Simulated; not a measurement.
The calculation used DFT PBE, scalar-relativistic, plane waves, PAW. Settings: cutoff 420 eV, Γ-centred meshes spaced at most about 0.3 Å⁻¹, and about 0.25 Å⁻¹ or finer for metals (2π included), Gaussian smearing. Collinear spin in cells that started with moments and kept them past the coarse steps, no spin elsewhere.

These are static total energies at zero pressure.

Compare these two cells of MnCu2, each relaxed at this level.

A. (site moments Mn 2.8 μB)

```cif
data_structure
_symmetry_space_group_name_H-M 'P6/mmm'
_symmetry_Int_Tables_number 191
_cell_length_a 2.5186
_cell_length_b 2.5186
_cell_length_c 7.3682
_cell_angle_alpha 90.000
_cell_angle_beta 90.000
_cell_angle_gamma 120.000
_cell_volume 40.48
loop_
_atom_site_label
_atom_site_type_symbol
_atom_site_symmetry_multiplicity
_atom_site_Wyckoff_symbol
_atom_site_fract_x
_atom_site_fract_y
_atom_site_fract_z
_atom_site_occupancy
Mn1 Mn 1 b 0.00000 0.00000 0.50000 1
Cu1 Cu 2 e 0.00000 0.00000 0.16799 1
```

B. (site moments Mn 3.5; Cu 0.1 (×2) μB)

```cif
data_structure
_symmetry_space_group_name_H-M 'Fm-3m'
_symmetry_Int_Tables_number 225
_cell_length_a 5.7121
_cell_length_b 5.7121
_cell_length_c 5.7121
_cell_angle_alpha 90.000
_cell_angle_beta 90.000
_cell_angle_gamma 90.000
_cell_volume 186.38
loop_
_atom_site_label
_atom_site_type_symbol
_atom_site_symmetry_multiplicity
_atom_site_Wyckoff_symbol
_atom_site_fract_x
_atom_site_fract_y
_atom_site_fract_z
_atom_site_occupancy
Mn1 Mn 4 a 0.00000 0.00000 0.00000 1
Cu1 Cu 8 c 0.25000 0.75000 0.75000 1
```

Task: Which is lower in energy, and by how much?

Result: A is lower, by 102 meV/atom. A has space group P6/mmm (No. 191), 13.5 Å³/atom and no gap on its mesh; B has the fluorite type, space group Fm-3m (No. 225), 15.5 Å³/atom and no gap. Counting all near atoms (those within 1.25 times the shortest distance at each site; a plus sign parts nearer from farther groups), A has Mn 8, Cu 8 and B has Mn 8, Cu 4+6. The denser one is the lower, and pressure would at first widen the difference. Even the lower one lies +0.51 eV/atom against the reference forms of the elements (uncorrected), so neither is stable at this level. Both come from invented guesses. A third cell relaxed alike, in P6/mmm, lies 0.33 eV/atom below the lower of the two.

The magnetic state reached may not be the lowest. Cells relaxed within their symmetry can be saddle points. Some structure types and database cells were kept out of the candidates from the start, so a known form may be missing.

The simple hexagonal stacking beats the fluorite arrangement, but neither suits this pair of metals. Mn and Cu are similar in size and differ only modestly in electronegativity, so there is little ionic gain to pay for fluorite's empty octahedral holes. Cell A fills space better and gives Cu more close neighbours, which probably accounts for most of its advantage. Its atoms still sit directly above one another, well short of close packing.

The moments follow the Mn surroundings. In B, Mn has only Cu as near neighbours and keeps 3.5 μB; in A, direct Mn–Mn contacts within the layers broaden the d bands and lower it to 2.8 μB. The larger exchange gain in B evidently doesn't make up for its weaker bonding.

The third cell also remains above the elements, so the large positive energies of A and B partly reflect poor packing and do not measure the affinity of Mn for Cu, which are known to form close-packed solid solutions. With one Mn per primitive cell, antiparallel Mn order was out of reach in both A and B.

Timing: 3 of the runs behind this (PBE cell relaxation; inputs of 3 atoms) took 2.4 to 4.7 min of wall time each, on one thread of Intel Xeon at 2.7 GHz. Launch command: `dft run input.yaml --threads 1 --pin off --max-ram 2560MiB --backend cpu --events-out ev --progress --plain --runs-dir out`. The hosts were shared with other jobs. The program was a development build.
